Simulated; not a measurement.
Molecular dynamics on a 2×2×1 supercell (16 atoms) of In2AsN (ordering on wurtzite), relaxed with r2SCAN. Forces come from PBE: a Langevin thermostat at fixed volume, 300 K, steps of 1.5 fs. Computed, non-magnetic; the trajectory is short and the cell small, so nothing here is a converged average. The structure comes from a prototype and may be hypothetical.

```yaml
crystal:
  lattice:
    - [7.771458705, 1.0e-10, 0.0]
    - [-3.8857293525, 6.7302806629, 0.0]
    - [0.0, 0.0, 6.5723245607]
  atoms:
    - { symbol: "N", position: [0.3333333333, 0.1666666667, 0.0019161001] }
    - { symbol: As, position: [0.1666666667, 0.3333333333, 0.4898705546] }
    - { symbol: In, position: [0.3333333333, 0.1666666667, 0.6723088924] }
    - { symbol: In, position: [0.1666666667, 0.3333333333, 0.085904453] }
    - { symbol: "N", position: [0.3333333333, 0.6666666667, 0.0019161001] }
    - { symbol: As, position: [0.1666666667, 0.8333333333, 0.4898705546] }
    - { symbol: In, position: [0.3333333333, 0.6666666667, 0.6723088924] }
    - { symbol: In, position: [0.1666666667, 0.8333333333, 0.085904453] }
    - { symbol: "N", position: [0.8333333333, 0.1666666667, 0.0019161001] }
    - { symbol: As, position: [0.6666666667, 0.3333333333, 0.4898705546] }
    - { symbol: In, position: [0.8333333333, 0.1666666667, 0.6723088924] }
    - { symbol: In, position: [0.6666666667, 0.3333333333, 0.085904453] }
    - { symbol: "N", position: [0.8333333333, 0.6666666667, 0.0019161001] }
    - { symbol: As, position: [0.6666666667, 0.8333333333, 0.4898705546] }
    - { symbol: In, position: [0.8333333333, 0.6666666667, 0.6723088924] }
    - { symbol: In, position: [0.6666666667, 0.8333333333, 0.085904453] }
kpoints:
  mp_grid: { grid: [3, 3, 3] }
hamiltonian:
  xc: pbe
scf:
  occupations: { method: fermi_dirac, width: 0.026 }
md:
  ensemble: nvt_langevin
  temperature: 300
  timestep: 1.5
  n_steps: 30
  initial_velocities: maxwell_boltzmann
  seed: 9922
```

Command: `dft run input.yaml --threads 4 --pin off --max-ram 3686MiB --backend cpu --events-out ev --progress --plain --runs-dir out`. It ended after 7.6 min on 4 threads of Intel(R) Xeon(R) Processor @ 2.50GHz (Skylake/Cascade Lake), with other jobs on the host, load about 0.9 per core; peak host memory 1.5 GiB.

```tsv
step	t (fs)	T (K)	free energy F from step 0 (meV/atom)	kinetic energy (meV/atom)	largest force (eV/Å)
0	0	281	0.0	36.4	0.18
1	1.5	320	0.1	41.4	0.24
2	3	333	0.6	43.1	0.31
3	4.5	337	1.3	43.6	0.40
4	6	347	2.2	44.9	0.47
5	7.5	343	3.3	44.3	0.52
6	9	310	4.6	40.1	0.55
7	10.5	301	5.9	38.9	0.58
8	12	278	7.2	36.0	0.64
9	13.5	258	8.5	33.3	0.73
10	15	236	9.9	30.5	0.81
11	16.5	228	11.3	29.4	0.90
12	18	211	12.7	27.3	0.99
13	19.5	191	14.1	24.7	1.07
14	21	185	15.3	23.9	1.12
15	22.5	178	16.3	23.0	1.15
16	24	185	17.3	23.9	1.17
17	25.5	192	17.9	24.8	1.16
18	27	189	18.3	24.5	1.16
19	28.5	198	18.4	25.5	1.19
20	30	195	18.4	25.2	1.21
21	31.5	208	18.4	26.9	1.22
22	33	234	18.3	30.2	1.24
23	34.5	242	18.3	31.3	1.25
24	36	241	18.3	31.1	1.26
25	37.5	232	18.6	29.9	1.26
26	39	241	18.9	31.1	1.27
```

The temperature starts at 281 K, is lowest at step 15 (178 K, 22.5 fs) and ends at 241 K. The atoms start on their lattice sites with kinetic energy alone, so much of it first passes into potential energy. By the last step the atoms have moved 0.08 Å in the root mean square, the drift of the whole cell taken out, 0.12 Å at most. The job's limit cut the run after 26 of 30 steps.

Positions (Å) and forces (eV/Å) at step 26:
```
N    1.939   1.166   0.118     0.119  -0.212  -0.252
As   0.024   2.301   3.294     0.228  -0.060  -0.622
In   1.881   1.114   4.526     0.643  -0.069  -0.257
In   0.024   2.227   0.632    -0.203   0.171  -0.107
N   -0.080   4.502  -0.011     0.281  -0.176   0.521
As  -1.849   5.622   3.214    -0.916   0.061   0.273
In   0.053   4.537   4.436    -0.007   0.058   0.138
In  -1.976   5.574   0.577    -0.112   0.349  -0.105
N    5.824   1.157   0.057     0.146  -0.191  -0.164
As   3.898   2.248   3.212    -0.093  -1.130  -0.097
In   5.910   1.148   4.441    -0.728  -0.432   0.070
In   3.951   2.328   0.511    -0.366  -0.339   0.379
N    3.838   4.508  -0.001     0.003   0.178   0.128
As   2.006   5.571   3.195    -0.122   0.774   0.007
In   3.852   4.399   4.413     0.913   0.862   0.175
In   1.842   5.605   0.555     0.214   0.157  -0.086
```
